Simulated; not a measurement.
This is a single-point calculation with a PAW code on an ordered 8-atom cell of GaBAs2 on the zincblende lattice (R3m); the level of theory is PBE0. The geometry is the r2SCAN minimum.

```yaml
crystal:
  lattice:
    - [1.8480102437, 1.0669492117, 12.2360823375]
    - [-1.8480102437, 1.0669492117, 12.2360823375]
    - [0.0, -2.1338984233, 12.2360823375]
  atoms:
    - { symbol: B, position: [0.9963561155, -0.0036438845, -0.0036438845] }
    - { symbol: B, position: [0.2555822336, 0.2555822336, 0.2555822336] }
    - { symbol: Ga, position: [0.5047690089, 0.5047690089, 0.5047690089] }
    - { symbol: Ga, position: [0.7458089152, 0.7458089152, 0.7458089152] }
    - { symbol: As, position: [0.3119618946, 0.3119618946, 0.3119618946] }
    - { symbol: As, position: [0.5712625732, 0.5712625732, 0.5712625732] }
    - { symbol: As, position: [0.8115427912, 0.8115427912, 0.8115427912] }
    - { symbol: As, position: [0.0527164678, 0.0527164678, 0.0527164678] }
kpoints:
  mp_grid: { grid: [4, 4, 4] }
  band_path:
    path:
      - [0.0, 0.0, 0.0]
      - [-0.5, -0.5, -0.5]
      - [-0.5, -0.1717355402, -0.8282644598]
      - [-0.1717355402, 0.1717355402, -0.5]
      - [0.0, 0.0, -0.5]
      - [0.0, 0.3358677701, -0.3358677701]
      - [-0.3358677701, 0.0, -0.6641322299]
      - [-0.5, 0.0, -0.5]
    npoints: 1
hamiltonian:
  xc: pbe0
scf:
  occupations: { method: fixed }
  n_extra_bands: 6
output:
  forces: true
  stress: true
  eigenvalues: true
```

In the abridged output below, numbers in square brackets stand for lines, or ends of lines, that were taken out.
```
scf.n_extra_bands = 6 over 46 filled bands (N_el = 92.0): the run solves 52 bands
Functional definition: PBE0
Crystal: 8 atoms, lattice volume = 144.758 Å³
Basis set: ecut = 420 eV, 2831 PW (Γ), FFT grids on a1−a3, a2−a3, a3
Symmetry: 6 space group operations
Space group: R3m (ITA 160)
k-points: 13 of 64 (time reversal used)
[warm-up without exact exchange]
SCF 1 stopped early in 7 iterations: F = -27301.833230 eV  dr2 = 1.36e-6
[exact exchange on]
SCF 2 stopped early in 9 iterations: F = -27308.076665 eV  dr2 = 1.06e-5
hybrid outer 1: dexx = +4.675e-2 eV, tail = 2.72e-4 eV
SCF 3 converged in 9 iterations: F = -27308.077349 eV  dr2 = 1.63e-10
hybrid outer 2: dexx = +8.653e-6 eV, tail = 1.83e-7 eV, Δε = 5.58e-3 eV, ΔF = 1.57e-2 eV/Å
SCF 4 converged in 3 iterations: F = -27308.077347 eV  dr2 = 5.11e-10
hybrid outer 3: dexx = +3.922e-9 eV, tail = 1.19e-9 eV, Δε = 9.19e-5 eV, ΔF = 1.31e-4 eV/Å
NSCF: frozen V_eff on 8 k-points
Free energy (F): -27308.077347 eV
[1]
--- Forces (eV/Å), atoms counted from 1 ---
[2]
--- Stress (GPa, compression-positive) ---
        0.350535       0.000000       0.000000
        0.000000       0.350535       0.000000
        0.000000       0.000000      -0.723666
  P = ⅓ Tr σ = -0.0075 GPa (-0.075 kbar)
--- Band table (eV; the first three rows and the last of 13) ---
[3]
```

The rows of the band table are 0: (0, 0, 0) = Γ, 1: (0, 0, 1/4), 2: (0, 0, -1/2) = L, 12: (-1/2, -1/2, -1/2) = T.

Q: Give the withheld lines. They hold the Fermi energy and the band table, the forces.

A:
```
[1]
Fermi energy:    9.185130 eV
[2]
  atom   1  B       0.00000      0.00000    -0.08380
  atom   2  B       0.00000      0.00000    -0.04139
  atom   3  Ga      0.00000      0.00000      0.01552
  atom   4  Ga      0.00000      0.00000    -0.02116
  atom   5  As      0.00000      0.00000      0.05110
  atom   6  As      0.00000      0.00000      0.18182
  atom   7  As      0.00000      0.00000      0.00321
  atom   8  As      0.00000      0.00000    -0.10531
[3]
  k-point 0: bands = […, 7.3485, 8.3304, 8.4324, 8.4324, 9.1851, 9.1851, 10.8318, 11.3163, 12.4452, 13.1024, …]
  k-point 1: bands = […, 5.3048, 6.0014, 6.3317, 7.4653, 7.4854, 8.0515, 11.4823, 12.0570, 12.7128, 13.0325, …]
  k-point 2: bands = […, 4.5663, 5.5674, 5.5906, 5.8842, 6.7190, 7.2682, 11.0840, 11.8247, 12.3226, 12.5096, …]
  k-point 12: bands = […, 7.3184, 7.3184, 8.5703, 8.5703, 9.0436, 9.0436, 10.8226, 11.4615, 13.0115, 13.2469, …]
```
The trailing digits, and the zero of the energies, depend on the potentials and thresholds.

The PBE0 gap is indirect, 1.64 eV (Γ to T), below the direct gap of 1.65 eV at Γ. Least and direct gap differ so little that the kind isn't settled. Edges are sought over the mesh and the listed points. The mean stress is close to zero (0.0 GPa). The stress of a hybrid is loosely converged here. The largest force is 0.18 eV/Å.

Command: `dft run input.yaml --threads 4 --pin off --max-ram 6451MiB --backend cpu --events-out ev --progress --plain --runs-dir out`. Wall time 6.5 min on 4 threads of AMD EPYC (Zen 3) (shared host); peak host memory 3 GiB.

No spin polarisation. The prototype was imposed, so other structures may be more stable.

Spin-orbit coupling is left out.
